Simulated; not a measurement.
# Two states of NaMgMnSi

```yaml
crystal:
  lattice:
    - [4.00594, -0.02054, -0.03344]
    - [-0.02054, 4.01722, 0.01287]
    - [-0.08604, 0.03313, 10.47110]
  atoms:
    - { symbol: Na, position: [0.37466, 0.29959, 0.11535] }
    - { symbol: Na, position: [0.86106, 0.78094, 0.32909] }
    - { symbol: Mn, position: [0.84317, 0.64855, 0.89258] }
    - { symbol: Mn, position: [0.35308, 0.17771, 0.89271] }
    - { symbol: Mg, position: [0.32661, 0.69402, 0.76135] }
    - { symbol: Mg, position: [0.81820, 0.17914, 0.52061] }
    - { symbol: Si, position: [0.35132, 0.68589, 0.52027] }
    - { symbol: Si, position: [0.86715, 0.18889, 0.76259] }
```

Level: r2SCAN, with U_eff = 3.92 eV on Mn d (atomic projectors); 500 eV; 5×5×2 (shifted by 0, 0, 0.5 steps) mesh; fermi-dirac occupations (width 0.1 eV); the program, fixed geometry.

State A: Mn3 up, Mn4 down (collinear spin). State B: Mn3 up, Mn4 up (collinear spin).

Problem. Which state is lower, and how do they differ?

Solution. State A is lower by 13.2 meV an atom at zero smearing; in free energy at this smearing B lies +14.3 meV an atom from A.

| state | free energy (meV/atom) | largest moment in a small sphere (μB) | net moment (μB/cell) | gap on mesh (eV) | pressure (GPa) | largest force (eV/Å) |
| --- | --- | --- | --- | --- | --- | --- |
| A | 0.0 | 3.94 | 0.16 | metal | 12.2 | 4.15 |
| B | 14.3 | 3.86 | 8.28 | metal | 11.7 | 3.67 |

Origin: two films stacked, so it need not be a known compound. Caveats: the k mesh is coarse if the cell is a metal; atoms or cell far from equilibrium.

Run times: of two timed runs behind this (inputs of 8 atoms), the shorter needed 1.7 min of wall time and the longer 2.5 min, on one thread (processor not recorded). Launch command: `dft run input.yaml --threads 1 --pin off --max-ram 2560MiB --backend cpu --events-out ev --progress --plain --runs-dir out`. The program was a development build.
